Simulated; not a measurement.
**Computed properties of SrClBr (Janus 1T monolayer)**

All numbers come from a PAW code. All values are calculated for a non-magnetic cell, which may be hypothetical.

SrClBr as a Janus 1T monolayer, relaxed with r2SCAN. In-plane lattice: a = 4.494 Å, b = 4.494 Å, γ = 120.0°; thickness between the outer nuclei 2.96 Å. Around Sr lie 3 Cl at 2.93 Å and 3 Br at 3.05 Å; around Cl lie 3 Sr at 2.93 Å; around Br lie 3 Sr at 3.05 Å.

```xyz
3
Lattice="4.4938 0.0000 0.0000 -2.2469 3.8917 0.0000 0.0000 0.0000 30.8879" Properties=species:S:1:pos:R:3 pbc="T T F"
Sr    0.0000    0.0000    9.0853
Cl    0.0000    2.5945   10.4377
Br    2.2469    1.2972    7.4770
```
Periodic in the plane only; c spans the vacuum.

Relaxed lattice by functional, symmetry kept:

| functional | k mesh | a (Å) | thickness (Å) |
| --- | --- | --- | --- |
| PBE | 6×6×1 | 4.521 | 2.97 |
| r2SCAN | 6×6×1 | 4.494 | 2.96 |
| PBEsol | 6×6×1 | 4.442 | 2.93 |
| LDA | 6×6×1 | 4.366 | 2.92 |

Gaps on the r2SCAN cell, each the least over its mesh and the special points:
```
  level  k mesh  gap (eV)      kind           edges  least direct gap (eV)        rough cost
    LDA   6×6×1      5.07  indirect  K–Γ (0.60) → Γ                   5.07   21 core-seconds
    PBE   6×6×1      5.36  indirect  K–Γ (0.60) → Γ                   5.36   40 core-seconds
PBE+SOC   6×6×1      5.21    direct               Γ                   5.21  120 core-seconds
 r2SCAN   6×6×1      6.13  indirect  K–Γ (0.60) → Γ                   6.13   60 core-seconds
  HSE06   6×6×1      6.55    direct               Γ                   6.55   22 core-minutes
   PBE0   6×6×1      7.27    direct               Γ                   7.27   20 core-minutes
```
PBE: smearing of 0.02 eV; the others have fixed occupations.
Wave cutoffs: 420 eV, 500 eV (r2SCAN).
Points off the special ones are mesh points or PBE's searched band edges, reused at the other levels.
Costs come from shared machines and give only the order; PBE's includes the band path.

HSE06 gives a direct gap of 6.55 eV at Γ. Spin-orbit coupling changes the PBE gap by -0.14 eV, to 5.21 eV.

r2SCAN covers 65 % of the step from PBE to HSE06. Spin-orbit coupling moves the least or the direct gap by up to 0.15 eV, so it has to be included where a tenth of an eV counts. Direct and least gap lie within 0.04 eV at some levels, so the kind of gap isn't settled.

Only the levels marked +SOC include spin-orbit coupling.

The meshes of the hybrids are coarse, so their gaps aren't converged to the digits shown.
